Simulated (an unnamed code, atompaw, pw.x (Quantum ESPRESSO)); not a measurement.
# pw.x on bcc Ta: one setting changed

Potential: PAW, atompaw 4.2.0.5, LDA (PW92); core [Kr] 4d10, reference 4f14 5s2 5p6 5d3.5 6s1.5 6p0; waves: 5s (bound); 6s (bound); 5p (bound); 6p (bound, empty); 5d (bound); 5d channel at 1.95 Ry; 4f (bound); 4f channel at -1.15 Ry; local part: ultrasoft scheme with l = 4 at -0.5 Ry, radius 1.75 bohr; core correction: smooth core density matched at 1.35 bohr; augmentation: sinc compensation charge, radius 2.05 bohr; PAW radius 2.40 bohr; waves and projectors: bloechl.

The reference run (k-mesh 14³, cutoffs 100/900 Ry, Fermi–Dirac 0.01 Ry, mixing_beta 0.4, conv_thr 1e-9, no spin) gives 1.06 GPa at 17.128 Å³/atom, where all-electron LAPW gives 1.38 GPa. This run, with its own iteration cap, changes electron_maxstep to 6, a wrong or extreme entry chosen on purpose.

```
&control
  calculation='scf', prefix='x', pseudo_dir='./', outdir='./tmp', tstress=.true., disk_io='none'
/
&system
  ibrav=0, nat=1, ntyp=1, ecutwfc=100, ecutrho=900, nbnd=23,
  occupations='smearing', smearing='fd', degauss=0.01
/
&electrons
  conv_thr=1e-09, mixing_beta=0.4, electron_maxstep=6
/
ATOMIC_SPECIES
Ta 1.0 Ta.UPF
CELL_PARAMETERS angstrom
  -1.62386113 1.62386113 1.62386113
  1.62386113 -1.62386113 1.62386113
  1.62386113 1.62386113 -1.62386113
ATOMIC_POSITIONS crystal
Ta 0.0000 0.0000 0.0000
K_POINTS automatic
14 14 14 0 0 0
```

```bash
pw.x < Ta.scf.in > Ta.scf.out
```

How does the run end?

It does not reach self-consistency within its iteration cap.

```
Message from routine setup:
     using ibrav=0 with symmetry is DISCOURAGED, use correct ibrav instead
     lattice parameter (alat)  =       5.3151  a.u.
     unit-cell volume          =     115.5855 (a.u.)^3
     number of electrons       =        27.00
     number of Kohn-Sham states=           23
     kinetic-energy cutoff     =     100.0000  Ry
     charge density cutoff     =     900.0000  Ry
     scf convergence threshold =      1.0E-09
     Exchange-correlation= SLA PW NOGX NOGC
     number of k points=   104  Fermi-Dirac smearing, width (Ry)=  0.0100
     iteration #  1     ecut=   100.00 Ry     beta= 0.40
     total energy              =   -1211.06336255 Ry
     estimated scf accuracy    <       0.06084744 Ry
     iteration #  2     ecut=   100.00 Ry     beta= 0.40
     total energy              =   -1211.07355975 Ry
     estimated scf accuracy    <       0.00558781 Ry
     iteration #  3     ecut=   100.00 Ry     beta= 0.40
     total energy              =   -1211.07587723 Ry
     estimated scf accuracy    <       0.00155329 Ry
     iteration #  4     ecut=   100.00 Ry     beta= 0.40
     total energy              =   -1211.07615171 Ry
     estimated scf accuracy    <       0.00000377 Ry
     iteration #  5     ecut=   100.00 Ry     beta= 0.40
     total energy              =   -1211.07618836 Ry
     estimated scf accuracy    <       0.00002406 Ry
     iteration #  6     ecut=   100.00 Ry     beta= 0.40
     total energy              =   -1211.07618850 Ry
     estimated scf accuracy    <       0.00000266 Ry
     convergence NOT achieved after   6 iterations: stopping
     Message from routine punch:
     Nothing written, as per user request (disk_io='none')
```

The run took about 50 s on one core of a shared host (Intel(R) Xeon(R) Platinum 8488C, 96 threads, 744 GiB, load 42).

The version of Quantum ESPRESSO was 7.5.
